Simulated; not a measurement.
# AcClO (PbFCl type): zero-pressure volume and bulk modulus with RPBE + D4

The task here is to estimate one member of a computed series from the others.

Program: an electronic-structure code. Level of theory: DFT RPBE + D4, scalar-relativistic, plane waves, PAW. These are calculated values, not measurements.

8 further runs of the same task are left out: 8 set aside as unsound or not needed.

### Starting point

The structure is tetragonal, space group P4/nmm (No. 129). Conventional cell: a = 4.244 Å, b = 4.244 Å, c = 7.099 Å, α = 90.00°, β = 90.00°, γ = 90.00°. Ac (site symmetry 4mm) has 4 O at 2.47 Å and 5 Cl at 3.20 to 3.29 Å as nearest neighbours. Around O (site symmetry -4m2) lie 4 Ac at 2.47 Å. Cl (site symmetry 4mm) has 5 Ac at 3.20 to 3.29 Å as nearest neighbours.

Structure file:

```
CELL_PARAMETERS angstrom
4.24421 0.00000 0.00000
0.00000 4.24421 0.00000
0.00000 0.00000 7.09933
ATOMIC_POSITIONS crystal
Ac 0.50000 0.00000 0.17893
Ac 0.00000 0.50000 0.82107
O 0.00000 0.00000 0.00000
O 0.50000 0.50000 0.00000
Cl 0.50000 0.00000 0.63028
Cl 0.00000 0.50000 0.36972
```

At PBE, an earlier run found 1.67 GPa for this cell of 21.314 Å³/atom (6×6×4 mesh), mesh gap 4.35 eV.

Set-up of the first run:

Contents of input.yaml:

```yaml
crystal:
  lattice:
    - [4.2442141929, 0.0, 0.0]
    - [0.0, 4.2442141929, 0.0]
    - [0.0, 0.0, 7.0993330383]
  atoms:
    - { symbol: Ac, position: [0.5, 0.0, 0.1789298409] }
    - { symbol: Ac, position: [0.0, 0.5, 0.8210701591] }
    - { symbol: O, position: [0.0, 0.0, 0.0] }
    - { symbol: O, position: [0.5, 0.5, 0.0] }
    - { symbol: Cl, position: [0.5, 0.0, 0.6302849971] }
    - { symbol: Cl, position: [0.0, 0.5, 0.3697150029] }
basis:
  ecutwfc: 600
  ecutrho_ratio: 5
kpoints:
  mp_grid: { grid: [6, 6, 4] }
hamiltonian:
  xc: rpbe
  dispersion: d4
scf:
  occupations: { method: gaussian, width: 0.05 }
output:
  forces: true
  stress: true
  eigenvalues: true
relax:
  f_tol: 0.02
  max_steps: 40
  cell: { stress_tol: 0.2, fix: [volume] }
```

The run is started by

```console
> dft run input.yaml --threads 8 --pin off --max-ram 12288MiB --backend cpu --events-out ev --progress --plain --runs-dir out
```

Among the steps run: At the given cell; Stepping to 20.791 Å³/atom; Stepping to 20.239 Å³/atom; Volume × 1.02 of the new zero; Volume × 1.04 of the new zero; Volume × 1.06 of the new zero; Volume × 1.08 of the new zero.

One table of the session follows, with a row left open; its other results are not shown here.

It belongs to the step «Energy and pressure against volume». 

```
volume (Å³/atom)  energy (meV/atom)  pressure (GPa)
          20.239               0.00            0.02
          20.643               1.91           -1.51
          21.048                  ?               ?
          21.453              16.29           -4.09
          21.858              27.98           -5.17
```

**Question.** Estimate the row for volume (Å³/atom) = 21.048.

Worked estimate for «energy (meV/atom)». A straight line through the neighbours (20.643, 1.91) and (21.453, 16.29) gives 1.91 + (16.29 − 1.91) × (21.048 − 20.643) / (21.453 − 20.643) = 9.10; a parabola fitted to 4 rows on both sides gives 7.47.

As computed: energy (meV/atom): 7.48; pressure (GPa): -2.87. In «energy (meV/atom)» the line misses by +1.62 and the parabola by -0.01.

Run times: 8 of the runs behind this (inputs of 6 atoms) took 9.8 to 16 s of wall time each (median 10 s), on 8 threads of Arm Neoverse V2. For example: PBE fixed-volume relaxation, 16 s. The hosts were shared, and the program was a development build.
